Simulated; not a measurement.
Theory: DFT PBE, scalar-relativistic, plane waves, PAW. Cutoff 420 eV, Γ-centred meshes of about 0.25 Å⁻¹ or finer for metals and 0.3 Å⁻¹ for insulators (2π included), Gaussian smearing. No spin polarisation.

These are static total energies at zero pressure.

Two relaxed structures of GaAsSe₃:

A.

```
Ga As Se
1.0
     3.48960   -5.61414    0.00000
     3.48960    5.61414    0.00000
    -1.10544    0.00000    7.26981
Ga As Se
2 2 6
Direct
  0.07322 0.91502 0.47945
  0.91502 0.07322 0.97945
  0.56798 0.39885 0.02744
  0.39885 0.56798 0.52743
  0.20191 0.03757 0.81283
  0.73067 0.54431 0.42080
  0.03757 0.20191 0.31283
  0.54431 0.73067 0.92080
  0.87748 0.40301 0.88448
  0.40301 0.87748 0.38448
```

B.

```
Ga As Se
1.0
     1.93902    1.11950   10.33653
    -1.93902    1.11950   10.33653
     0.00000   -2.23899   10.33653
Ga As Se
1 1 3
Direct
  0.19148 0.19148 0.19148
  0.72901 0.72901 0.72901
  0.89414 0.89414 0.89414
  0.11521 0.11521 0.11521
  0.34917 0.34917 0.34917
```

Problem. Which form is favoured at zero pressure, and by what margin per atom?

Solution. B is lower, by 36 meV/atom. A has space group Cc (No. 9), 28.5 Å³/atom and a gap of 1.25 eV on its mesh; B has space group R3m (No. 160), 26.9 Å³/atom and a gap of 0.68 eV. Counting Se atoms around As and Ga (those within 1.25 times the shortest such distance or 1.15 times the sum of covalent radii, 1.27 where that leaves under three; a plus sign parts nearer from farther groups), A has Ga 4, As 2+2 and B has Ga 4, As 6. In A, Ga has 4 Se at 2.42–2.48 Å; around As lie 2 Se at 2.36–2.45 Å, 1 Se at 2.78 Å and 1 Se at 2.93 Å; Se on its first site has 2 Ga at 2.42–2.48 Å and 1 As at 2.78 Å; 2 more sites not described. In B, Ga is surrounded by 4 Se at 2.37–2.50 Å; around As lie 6 Se at 2.66–2.78 Å; around Se on its first site lie 3 Ga at 2.50 Å; 2 more sites not described. Both come from trial cells of a structure search.

No dispersion correction is applied, so the spacing and binding between layers, chains or molecules are poorly described (R3m), and this can change margins and order among such cells. Kohn–Sham gaps at this level usually fall short of measured ones. Cells relaxed within their symmetry can be saddle points.

Of two of the runs behind this (PBE cell relaxation; inputs of 5 to 10 atoms), the shorter needed 6.4 min of wall time and the longer 8.7 min, on 4 threads of AMD EPYC 7571. Launch command: `dft run input.yaml --threads 4 --pin off --max-ram 10240MiB --backend cpu --events-out ev --progress --plain --runs-dir out`. The hosts were shared, so the times are rough. The program was a development build.
